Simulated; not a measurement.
All numbers below come from DFT PBE, scalar-relativistic, plane waves, PAW. All cells share a 420 eV cutoff and Γ-centred k meshes spaced at most about 0.3 Å⁻¹ (about 0.25 or finer for metals, 2π included). No spin polarisation in the final relaxations.

All energies are static (0 K, no zero-point motion).

Compare these two cells of SiC₄, each relaxed at this level.

1. Space group C2/m (No. 12), monoclinic, a = 4.831 Å, b = 7.170 Å, c = 4.150 Å, β = 112.9°. Si is surrounded by 4 C at 1.96 Å and 2 C at 2.41 Å; around C on its first site lie 2 C at 1.37–1.41 Å and 1 Si at 1.96 Å; C on its second site is surrounded by 2 C at 1.41–1.42 Å, 1 Si at 1.96 Å, 1 C at 2.30 Å and 1 Si at 2.41 Å.

2. Space group P-1 (No. 2), triclinic, a = 4.088 Å, b = 4.330 Å, c = 7.339 Å, α = 97.1°, β = 93.5°, γ = 116.4°. Si has 4 C at 1.89–1.92 Å and 1 C at 2.32 Å; C on its first site is surrounded by 1 C at 1.35 Å, 1 C at 1.47 Å and 1 Si at 1.89 Å; around C on its second site lie 1 C at 1.36 Å, 1 C at 1.45 Å and 1 Si at 1.92 Å; around C on its third site lie 2 C at 1.39–1.45 Å and 1 Si at 1.90 Å; around C on its fourth site lie 2 C at 1.39–1.47 Å and 1 Si at 1.89 Å.

Question: Which is lower in energy, and by how much?

Answer: Cell 2 is lower, by 0.39 eV/atom. Cell 1 has space group C2/m (No. 12), 13.2 Å³/atom and no gap on its mesh; cell 2 has space group P-1 (No. 2), 11.4 Å³/atom and a gap of 0.35 eV. Counting C atoms around Si (those within 1.25 times the shortest such distance or 1.15 times the sum of covalent radii; a plus sign parts nearer from farther groups), cell 1 has Si 4+2 and cell 2 has Si 4+1. Cell 1 and cell 2 both hold C–C chains. Even the lower one lies +0.59 eV/atom against the reference forms of the elements (uncorrected), so neither is stable at this level. Both come from invented guesses.

Weakly bound directions are ill-defined at this level, which has no dispersion term (C2/m), and this can change margins and order among such cells. Kohn–Sham gaps at this level usually fall short of measured ones. Cells relaxed within their symmetry can be saddle points. The P-1 cell of SiC4 came from shaking the C2/m one.

Cost: of two of the runs behind this (PBE cell relaxation; inputs of 5 to 10 atoms), the shorter took 44 s of wall time and the longer 5.7 min, on one thread of Arm Neoverse V1. Launch command: `dft run input.yaml --threads 1 --pin off --max-ram 2560MiB --backend cpu --events-out ev --progress --plain --runs-dir out`. The hosts were shared, and the program was a development build.
